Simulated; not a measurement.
**EuI2 (fluorite): equation of state and elastic constants**

An exercise on one series of results from a longer session: the logs are not shown, and one member is left open.

Computed with an electronic-structure code (DFT PBE+U (U_eff = 6 eV on Eu 4f), scalar-relativistic, plane waves, PAW, unless a step's input says otherwise).

2 further runs of the same task are left out: 1 that didn't finish, 1 set aside as unsound or not needed.

### Starting point

It takes space group Fm-3m (No. 225, cubic). The conventional cell has a = 8.013 Å, b = 8.013 Å, c = 8.013 Å, α = 90.00°, β = 90.00°, γ = 90.00°. Eu (site symmetry m-3m) is surrounded by 8 I at 3.47 Å. I (site symmetry -43m) has 4 Eu at 3.47 Å as nearest neighbours.

As a file:

```xyz
3
Lattice="0.0000 4.0066 4.0066 4.0066 0.0000 4.0066 4.0066 4.0066 0.0000" Properties=species:S:1:pos:R:3 pbc="T T T"
Eu    0.0000    0.0000    0.0000
I     2.0033    2.0033    2.0033
I     6.0099    6.0099    6.0099
```

This cell comes from an earlier session at PBE+U (U_eff = 6 eV on Eu 4f): 42.879 Å³/atom at 0.00 GPa, on a 6×6×6 mesh.

Volume factors to run: 0.980, 1.020, 0.960, 1.040, 1.070, 1.100, 0.945.

Set-up of the first run:

File input.yaml:

```yaml
crystal:
  lattice:
    - [0.0, 3.9797250847, 3.9797250847]
    - [3.9797250847, 0.0, 3.9797250847]
    - [3.9797250847, 3.9797250847, 0.0]
  atoms:
    - { symbol: Eu, position: [0.0, 0.0, 0.0], spin: 7.66 }
    - { symbol: I, position: [0.25, 0.25, 0.25] }
    - { symbol: I, position: [0.75, 0.75, 0.75] }
basis:
  ecutwfc: 420
  ecutrho_ratio: 4
kpoints:
  mp_grid: { grid: [6, 6, 6] }
hamiltonian:
  xc: pbe
  hubbard:
    sites:
      - { species: Eu, l: f, u_eff: 6.0, starting_ns: start.occupation_matrices }
    ns_hold: { iters: 6 }
scf:
  occupations: { method: gaussian, width: 0.05 }
  lower_state_search: "off"
output:
  forces: true
  stress: true
  eigenvalues: true
  populations: true
  hubbard: { sites: [{ species: Eu, l: f }] }
magnetization:
  spin_polarized: true
```

The open shells start from the occupation matrices of the run at the neighbouring geometry (file start.occupation_matrices).

Command:

```
> dft run input.yaml --threads 2 --pin off --max-ram 2662MiB --backend cpu --events-out ev --progress --plain --runs-dir out
```

Steps of the session up to this table: Scaling the volume by 0.980; Volume × 1.020; At 0.960 of the relaxed volume; Volume × 1.040; At 1.070 of the relaxed volume; Volume × 1.100; At 0.945 of the relaxed volume.

One table of the session follows, with a row left open; its other results are not shown here.

It belongs to the step «The fit». 

```
volume (Å³/atom)  energy (meV/atom)  pressure (GPa)  gap (eV)
          40.520              10.04            1.44      2.40
          41.164                  ?               ?         ?
          42.021               1.23            0.47      2.51
          42.879               0.00            0.00      2.57
          43.736               1.18           -0.43      2.62
          44.594               4.52           -0.81      2.66
          45.880              13.09           -1.31      2.72
          47.167              25.32           -1.73      2.77
```

Estimate the missing values for volume (Å³/atom) = 41.164.

Worked estimate for «energy (meV/atom)». A straight line through the neighbours (40.520, 10.04) and (42.021, 1.23) gives 10.04 + (1.23 − 10.04) × (41.164 − 40.520) / (42.021 − 40.520) = 6.26; a parabola fitted to 3 rows on both sides gives 5.22.

As computed: energy (meV/atom): 5.16; pressure (GPa): 1.00; gap (eV): 2.45. In «energy (meV/atom)» the line misses by +1.10 and the parabola by +0.06.

To keep in mind: Warnings in the runs' records: stability check not made.

Timing: 9 of the runs behind this (inputs of 3 atoms) needed 9 s to 1.9 min of wall time each (median 11 s), on 2 threads of Arm Neoverse V1. Of these: PBE+U single point (7 runs), 9 to 12 s each; PBE+U elastic-constant run, 1.9 min. Each time covers all that its run computed. The hosts were shared, and the program was a development build.
